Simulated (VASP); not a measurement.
**Core-hole spectrum of SrVO3**

Wanted: the near-edge structure of SrVO3. The cell has space group Pm-3m. The start is a cell from a database of measured crystal structures.

Calculated with VASP 6.6.1; PBE, DFT+U (V d 3 eV), spin-polarised from an antiferromagnetic start; plane waves and PAW (O, Sr_sv, V_sv, O), in the first sound run; inputs show where later runs differ.

## 1. Starting point

The structure is cubic, space group Pm-3m (No. 221). Conventional cell: a = 3.841 Å, b = 3.841 Å, c = 3.841 Å, α = 90.00°, β = 90.00°, γ = 90.00°. Nearest to O lie 2 V at 1.92 Å and 4 Sr at 2.72 Å. Sr has 12 O at 2.72 Å nearest. Nearest to V lie 6 O at 1.92 Å. Farther neighbours and most contacts between anions are not listed.

## 2. Supercell without a hole

The cell without a hole gives, with ICORELEVEL = 1, the Kohn-Sham core levels of the initial state. It is a supercell, which puts a hole 5.4 Å from its nearest image.

Input file INCAR:

```
SYSTEM = SrVO3
PREC = Accurate
ENCUT = 400
EDIFF = 1E-05
NELM = 100
ISMEAR = 0
SIGMA = 0.05
LREAL = .FALSE.
ALGO = Normal
GGA = PE
NBANDS = 56
ISPIN = 2
MAGMOM = 0 0 0 2 -2 0 0 0 0 0
LDAU = .TRUE.
LDAUTYPE = 2
LDAUL = -1 -1 2 -1
LDAUU = 0 0 3 0
LDAUJ = 0 0 0 0
LDAUPRINT = 1
LASPH = .TRUE.
LMAXMIX = 4
LWAVE = .FALSE.
LCHARG = .FALSE.
KPAR = 2
NCORE = 4
ICORELEVEL = 1
```

Input file POSCAR:

```
SrVO3
1.0
    3.8409000000      3.8409000000      0.0000000000
    0.0000000000      3.8409000000      3.8409000000
    3.8409000000      0.0000000000      3.8409000000
O Sr V O
1 2 2 5
Direct
    0.7500000000      0.2500000000      0.2500000000
    0.2500000000      0.2500000000      0.2500000000
    0.7500000000      0.7500000000      0.7500000000
    0.0000000000      0.0000000000      0.0000000000
    0.5000000000      0.5000000000      0.5000000000
    0.2500000000      0.7500000000      0.7500000000
    0.2500000000      0.2500000000      0.7500000000
    0.7500000000      0.7500000000      0.2500000000
    0.2500000000      0.7500000000      0.2500000000
    0.7500000000      0.2500000000      0.7500000000
```

Input file KPOINTS:

```
Automatic mesh
0
Gamma
3 3 3
0 0 0
```

The projector-augmented-wave data sets are O, Sr_sv, V_sv and O (PBE family, release 64).

Started as:

```sh
> mpirun -np 8 vasp_std
```

The program printed:

```text
[banner, memory and clock lines left out]
running    8 mpi-ranks, on    1 nodes
 distrk:  each k-point on    4 cores,    2 groups
 distr:  one band on    4 cores,    1 groups

 POSCAR found type information on POSCAR O SrV O
 POSCAR found :  4 types and      10 ions
 LDA part: xc-table for (Slater+PW92), standard interpolation
 POSCAR, INCAR and KPOINTS ok, starting setup
 FFT: planning ... GRIDC
 FFT: planning ... GRID_SOFT
 FFT: planning ... GRID
 WAVECAR not read
 entering main loop
       N       E                     dE             d eps       ncg     rms          rms(c)
DAV:   1     0.773457140701E+03    0.77346E+03   -0.38062E+04  1352   0.127E+03
DAV:   2    -0.336285097735E+02   -0.80709E+03   -0.76990E+03  1568   0.407E+02
DAV:   3    -0.916676636623E+02   -0.58039E+02   -0.57536E+02  1648   0.116E+02
DAV:   4    -0.934410692004E+02   -0.17734E+01   -0.17664E+01  2096   0.168E+01
DAV:   5    -0.935060654154E+02   -0.64996E-01   -0.64973E-01  1800   0.245E+00    0.552E+01
DAV:   6    -0.738552620535E+02    0.19651E+02   -0.12415E+02  1776   0.693E+01    0.243E+01
DAV:   7    -0.733388280779E+02    0.51643E+00   -0.22942E+01  1488   0.384E+01    0.240E+01
DAV:   8    -0.723871781465E+02    0.95165E+00   -0.28791E+00  1752   0.116E+01    0.788E+00
DAV:   9    -0.724976576079E+02   -0.11048E+00   -0.69541E-01  1744   0.406E+00    0.266E+00
DAV:  10    -0.724973559225E+02    0.30169E-03   -0.16094E-01  1488   0.272E+00    0.108E+00
DAV:  11    -0.725059671028E+02   -0.86112E-02   -0.14456E-02  1640   0.700E-01    0.632E-01
DAV:  12    -0.725100390221E+02   -0.40719E-02   -0.60550E-03  1536   0.413E-01    0.206E-01
DAV:  13    -0.725108801530E+02   -0.84113E-03   -0.11044E-03  1872   0.220E-01    0.113E-01
DAV:  14    -0.725109368225E+02   -0.56669E-04   -0.26668E-04  1520   0.973E-02    0.543E-02
DAV:  15    -0.725109206398E+02    0.16183E-04   -0.64392E-05  1560   0.635E-02    0.215E-02
DAV:  16    -0.725109253722E+02   -0.47324E-05   -0.13307E-05  1024   0.236E-02
   1 F= -.72510925E+02 E0= -.72503533E+02  d E =-.147853E-01  mag=    -0.0000
```

Wall time 11 s (8 MPI ranks of Intel Xeon Platinum 8488C (Sapphire Rapids), shared host); peak memory 1.2 GiB; 65 s of CPU time.

The logs omit lines about the potential files and the build; timing stands in the text.

OUTCAR, selected parts (step 2):

```text
ion  position               nearest neighbor table
   1  0.750  0.250  0.250-   4 1.92   5 1.92   2 2.72   3 2.72   3 2.72   2 2.72
   2  0.250  0.250  0.250-   1 2.72   7 2.72   9 2.72   6 2.72   7 2.72  10 2.72   6 2.72   8 2.72
                             9 2.72   1 2.72   8 2.72  10 2.72   5 3.33   5 3.33   4 3.33   4 3.33
   3  0.750  0.750  0.750-   6 2.72   8 2.72  10 2.72   1 2.72   8 2.72   9 2.72   1 2.72   7 2.72
                            10 2.72   6 2.72   7 2.72   9 2.72   4 3.33   5 3.33   4 3.33   5 3.33
   4  0.000  0.000  0.000-   1 1.92   6 1.92   7 1.92   8 1.92   9 1.92  10 1.92   3 3.33   3 3.33
                             2 3.33   2 3.33   3 3.33   2 3.33   2 3.33   3 3.33
   5  0.500  0.500  0.500-   1 1.92   6 1.92   7 1.92   8 1.92   9 1.92  10 1.92   3 3.33   2 3.33
                             2 3.33   3 3.33   2 3.33   3 3.33   3 3.33   2 3.33
   6  0.250  0.750  0.750-   4 1.92   5 1.92   3 2.72   2 2.72   2 2.72   3 2.72
   7  0.250  0.250  0.750-   4 1.92   5 1.92   2 2.72   2 2.72   3 2.72   3 2.72
   8  0.750  0.750  0.250-   4 1.92   5 1.92   3 2.72   3 2.72   2 2.72   2 2.72
   9  0.250  0.750  0.250-   4 1.92   5 1.92   2 2.72   3 2.72   2 2.72   3 2.72
  10  0.750  0.250  0.750-   4 1.92   5 1.92   3 2.72   2 2.72   3 2.72   2 2.72

  LATTYP: Found a face centered cubic cell.
 ALAT       =     7.6818000000

 Subroutine GETGRP returns: Found 16 space group operations
 (whereof  8 operations were pure point group operations)

The static configuration has the point symmetry C_4v.
 The point group associated with its full space group is D_4h.

 Found      6 irreducible k-points:

   k-points           NKPTS =      6   k-points in BZ     NKDIM =      6   number of bands    NBANDS=     56

   dimension x,y,z NGX =    36 NGY =   36 NGZ =   36
   dimension x,y,z NGXF=    72 NGYF=   72 NGZF=   72

   ENCUT  =  400.0 eV  29.40 Ry    5.42 a.u.   8.86  8.86  8.86*2*pi/ulx,y,z

   NELECT =      82.0000    total number of electrons

 k-points in reciprocal lattice and weights: Automatic mesh
   0.00000000  0.00000000  0.00000000       0.037
   0.33333333  0.00000000  0.00000000       0.296
   0.33333333  0.33333333  0.00000000       0.148
   0.00000000  0.33333333  0.33333333       0.074
  -0.33333333  0.33333333  0.00000000       0.296
   0.00000000 -0.33333333  0.33333333       0.148

atom =   4  type =  3  l = 2

 onsite density matrix

spin component  1

  0.2164 -0.0000 -0.0000  0.0000  0.0000
 -0.0000  0.5135 -0.0000  0.0000 -0.0000
 -0.0000 -0.0000  0.3080  0.0000  0.0000
  0.0000  0.0000  0.0000  0.5135 -0.0000
  0.0000 -0.0000  0.0000 -0.0000  0.3173

spin component  2

  0.1621  0.0000  0.0000 -0.0000  0.0000
  0.0000  0.1478 -0.0000 -0.0000  0.0000
  0.0000 -0.0000  0.2870  0.0000  0.0000
 -0.0000 -0.0000  0.0000  0.1478  0.0000
  0.0000  0.0000  0.0000  0.0000  0.2907

 occupancies and eigenvectors

  o =  0.1478  v =  0.0000  0.0000  0.0000  0.0000  0.0000  0.0000 -0.9991 -0.0000  0.0418 -0.0000      0.0000  0.0000  0.0000  0.0000  0.0000  0.0000  0.0000  0.0000  0.0000  0.0000
  o =  0.1478  v =  0.0000  0.0000  0.0000  0.0000  0.0000  0.0000  0.0418  0.0000  0.9991 -0.0000      0.0000  0.0000  0.0000  0.0000  0.0000  0.0000  0.0000  0.0000  0.0000  0.0000
  o =  0.1621  v =  0.0000  0.0000  0.0000  0.0000  0.0000  1.0000  0.0000  0.0000  0.0000  0.0000      0.0000  0.0000  0.0000  0.0000  0.0000  0.0000  0.0000  0.0000  0.0000  0.0000
  o =  0.2164  v =  1.0000  0.0000  0.0000  0.0000  0.0000  0.0000  0.0000  0.0000  0.0000  0.0000      0.0000  0.0000  0.0000  0.0000  0.0000  0.0000  0.0000  0.0000  0.0000  0.0000
  o =  0.2870  v =  0.0000  0.0000  0.0000  0.0000  0.0000  0.0000 -0.0000  1.0000  0.0000 -0.0000      0.0000  0.0000  0.0000  0.0000  0.0000  0.0000  0.0000  0.0000  0.0000  0.0000
  o =  0.2907  v =  0.0000  0.0000  0.0000  0.0000  0.0000  0.0000  0.0000  0.0000  0.0000  1.0000      0.0000  0.0000  0.0000  0.0000  0.0000  0.0000  0.0000  0.0000  0.0000  0.0000
  o =  0.3080  v =  0.0000  0.0000 -1.0000  0.0000  0.0000  0.0000  0.0000  0.0000  0.0000  0.0000      0.0000  0.0000  0.0000  0.0000  0.0000  0.0000  0.0000  0.0000  0.0000  0.0000
  o =  0.3173  v =  0.0000  0.0000  0.0000  0.0000  1.0000  0.0000  0.0000  0.0000  0.0000  0.0000      0.0000  0.0000  0.0000  0.0000  0.0000  0.0000  0.0000  0.0000  0.0000  0.0000
  o =  0.5135  v =  0.0000  0.9782  0.0000 -0.2078 -0.0000  0.0000  0.0000  0.0000  0.0000  0.0000      0.0000  0.0000  0.0000  0.0000  0.0000  0.0000  0.0000  0.0000  0.0000  0.0000
  o =  0.5135  v =  0.0000  0.2078  0.0000  0.9782 -0.0000  0.0000  0.0000  0.0000  0.0000  0.0000      0.0000  0.0000  0.0000  0.0000  0.0000  0.0000  0.0000  0.0000  0.0000  0.0000

atom =   5  type =  3  l = 2

 onsite density matrix

spin component  1

  0.1621  0.0000  0.0000 -0.0000  0.0000
  0.0000  0.1478 -0.0000  0.0000 -0.0000
  0.0000 -0.0000  0.2870  0.0000 -0.0000
 -0.0000  0.0000  0.0000  0.1478  0.0000
  0.0000 -0.0000 -0.0000  0.0000  0.2907

spin component  2

  0.2164  0.0000 -0.0000  0.0000  0.0000
  0.0000  0.5135  0.0000  0.0000 -0.0000
 -0.0000  0.0000  0.3080  0.0000 -0.0000
  0.0000  0.0000  0.0000  0.5135  0.0000
  0.0000 -0.0000 -0.0000  0.0000  0.3173

 occupancies and eigenvectors

  o =  0.1478  v =  0.0000  0.7998 -0.0000  0.6003 -0.0000  0.0000  0.0000  0.0000  0.0000  0.0000      0.0000  0.0000  0.0000  0.0000  0.0000  0.0000  0.0000  0.0000  0.0000  0.0000
  o =  0.1478  v =  0.0000 -0.6003 -0.0000  0.7998 -0.0000  0.0000  0.0000  0.0000  0.0000  0.0000      0.0000  0.0000  0.0000  0.0000  0.0000  0.0000  0.0000  0.0000  0.0000  0.0000
  o =  0.1621  v =  1.0000  0.0000  0.0000  0.0000  0.0000  0.0000  0.0000  0.0000  0.0000  0.0000      0.0000  0.0000  0.0000  0.0000  0.0000  0.0000  0.0000  0.0000  0.0000  0.0000
  o =  0.2164  v =  0.0000  0.0000  0.0000  0.0000  0.0000  1.0000  0.0000  0.0000  0.0000  0.0000      0.0000  0.0000  0.0000  0.0000  0.0000  0.0000  0.0000  0.0000  0.0000  0.0000
  o =  0.2870  v =  0.0000  0.0000  1.0000  0.0000  0.0000  0.0000  0.0000  0.0000  0.0000  0.0000      0.0000  0.0000  0.0000  0.0000  0.0000  0.0000  0.0000  0.0000  0.0000  0.0000
  o =  0.2907  v =  0.0000 -0.0000 -0.0000  0.0000  1.0000  0.0000  0.0000  0.0000  0.0000  0.0000      0.0000  0.0000  0.0000  0.0000  0.0000  0.0000  0.0000  0.0000  0.0000  0.0000
  o =  0.3080  v =  0.0000  0.0000  0.0000  0.0000  0.0000  0.0000 -0.0000  1.0000  0.0000  0.0000      0.0000  0.0000  0.0000  0.0000  0.0000  0.0000  0.0000  0.0000  0.0000  0.0000
  o =  0.3173  v =  0.0000  0.0000  0.0000  0.0000  0.0000  0.0000  0.0000 -0.0000 -0.0000  1.0000      0.0000  0.0000  0.0000  0.0000  0.0000  0.0000  0.0000  0.0000  0.0000  0.0000
  o =  0.5135  v =  0.0000  0.0000  0.0000  0.0000  0.0000  0.0000 -0.2702  0.0000 -0.9628  0.0000      0.0000  0.0000  0.0000  0.0000  0.0000  0.0000  0.0000  0.0000  0.0000  0.0000
  o =  0.5135  v =  0.0000  0.0000  0.0000  0.0000  0.0000  0.0000  0.9628 -0.0000 -0.2702 -0.0000      0.0000  0.0000  0.0000  0.0000  0.0000  0.0000  0.0000  0.0000  0.0000  0.0000

 the core state eigenenergies are
   1-  1s   -499.8767
   2-  1s -15922.3759  2s  -2144.9488  2p  -1904.3392  3s   -320.9692  3p   -243.3393
       3d   -115.2351
   3-  1s -15922.3759  2s  -2144.9488  2p  -1904.3392  3s   -320.9692  3p   -243.3393
       3d   -115.2351
   4-  1s  -5354.1900  2s   -593.1987  2p   -493.6471
   5-  1s  -5354.1900  2s   -593.1987  2p   -493.6471
   6-  1s   -499.8768
   7-  1s   -500.0084
   8-  1s   -500.0084
   9-  1s   -500.0084
  10-  1s   -500.0084

 E-fermi :   5.9952

 spin component 1
 k-point     1 :       0.0000    0.0000    0.0000
  band No.  band energies     occupation
    ...
     39       4.3706      1.00000
     40       4.3706      1.00000
     41       5.2536      1.00000
     42       5.2536      1.00000
     43       5.7155      1.00000
     44       7.6564      0.00000
     45       7.9540      0.00000
     46       8.2486      0.00000
     47       8.3882      0.00000
     48       8.3882      0.00000
    ...

 k-point     2 :       0.3333    0.0000    0.0000
  band No.  band energies     occupation
    ...
     37       3.4265      1.00000
     38       3.6558      1.00000
     39       3.7186      1.00000
     40       4.0176      1.00000
     41       5.9182      0.98523
     42       5.9991      0.45537
     43       6.5556      0.00000
     44       7.8161      0.00000
     45       8.1221      0.00000
     46       8.1444      0.00000
    ...

 k-point     3 :       0.3333    0.3333    0.0000
  band No.  band energies     occupation
    ...
     37       3.2373      1.00000
     38       3.5681      1.00000
     39       3.5997      1.00000
     40       4.3017      1.00000
     41       5.2895      1.00000
     42       6.4107      0.00000
     43       7.0745      0.00000
     44       7.8815      0.00000
     45       7.8854      0.00000
     46       8.2731      0.00000
    ...

 k-point     4 :       0.0000    0.3333    0.3333
  band No.  band energies     occupation
    ...
     37       3.2905      1.00000
     38       3.4942      1.00000
     39       3.4942      1.00000
     40       4.2093      1.00000
     41       5.8072      1.00000
     42       6.4185      0.00000
     43       6.4185      0.00000
     44       7.6699      0.00000
     45       8.0911      0.00000
     46       8.3045      0.00000
    ...

 k-point     5 :      -0.3333    0.3333    0.0000
  band No.  band energies     occupation
    ...
     37       3.0179      1.00000
     38       3.2092      1.00000
     39       3.2858      1.00000
     40       3.8922      1.00000
     41       5.9642      0.80940
     42       6.3754      0.00000
     43       7.0622      0.00000
     44       7.8295      0.00000
     45       8.0597      0.00000
     46       8.2724      0.00000
    ...

 k-point     6 :       0.0000   -0.3333    0.3333
  band No.  band energies     occupation
    ...
     37       3.0537      1.00000
     38       3.1106      1.00000
     39       3.3016      1.00000
     40       3.7993      1.00000
     41       6.3348      0.00000
     42       6.4147      0.00000
     43       6.6185      0.00000
     44       7.6885      0.00000
     45       8.2512      0.00000
     46       8.2972      0.00000
    ...

  Total        1.1713534      1.1713534      3.0639161      0.0000000     -0.0000000     -0.0000000
  in kB       16.5603511     16.5603511     43.3170086      0.0000000     -0.0000000     -0.0000000
  external PRESSURE =      25.4792369 kB  Pullay stress =       0.0000000 kB

  energy-cutoff  :      400.00
  volume of cell :      113.33
      direct lattice vectors                 reciprocal lattice vectors
     3.840900000  3.840900000  0.000000000     0.130177823  0.130177823 -0.130177823
     0.000000000  3.840900000  3.840900000    -0.130177823  0.130177823  0.130177823
     3.840900000  0.000000000  3.840900000     0.130177823 -0.130177823  0.130177823

 POSITION                                       TOTAL-FORCE (eV/Angst)
 -----------------------------------------------------------------------------------
      3.84090      3.84090      1.92045         0.000000     -0.000000      0.000000
      1.92045      1.92045      1.92045         0.000000      0.000000      0.000000
      5.76135      5.76135      5.76135         0.000000     -0.000000      0.000000
      0.00000      0.00000      0.00000         0.000000      0.000000      0.000010
      3.84090      3.84090      3.84090         0.000000      0.000000     -0.000010
      3.84090      3.84090      5.76135         0.000000      0.000000      0.000000
      3.84090      1.92045      3.84090         0.000000     -0.000000      0.000000
      3.84090      5.76135      3.84090         0.000000      0.000000      0.000000
      1.92045      3.84090      3.84090        -0.000000      0.000000      0.000000
      5.76135      3.84090      3.84090         0.000000      0.000000      0.000000
 -----------------------------------------------------------------------------------
    total drift:                                0.000000      0.000000     -0.000000

  FREE ENERGIE OF THE ION-ELECTRON SYSTEM (eV)
  ---------------------------------------------------
  free  energy   TOTEN  =       -72.5109253722 eV

  energy  without entropy=      -72.4961400394  energy(sigma->0) =      -72.50353271

[... 2 further parts left out ...]
```

The magnetic state follows from one typed start and may not be the lowest. The k-mesh is coarse for a metal. These are scalar-relativistic Kohn-Sham levels of the ground state, with no core hole, so they are not binding energies.

This step gave:

```yaml
free_energy_toten: -72.5109 eV
energy_at_zero_smearing: -72.5035 eV
fermi_energy: 5.995 eV
pressure: 2.548 GPa
```

The two shallowest core shells; atoms whose shallowest level rounds to another's at 0.01 eV are left out. Core levels, by row:

| atom | shell | level below the Fermi level (eV) |
| --- | --- | --- |
| O1 | 1s | 505.9 |
| Sr2 | 3p | 249.3 |
| Sr2 | 3d | 121.2 |
| V4 | 2s | 599.2 |
| V4 | 2p | 499.6 |
| O7 | 1s | 506 |

[end of part 1 of 3]

[Lines on the potential files, build, host, timing and source positions are cut from VASP's logs without a mark.]

[Logs are printed without paths, hosts, clocks, repeated set-up lines and the standing remarks that a program may print on its own settings, such as how far it seeks lower states.]

[Hosts, paths, dates, database ids (printed as entryN), source tags and the programs' standing remarks are cut or masked in the printed files.]
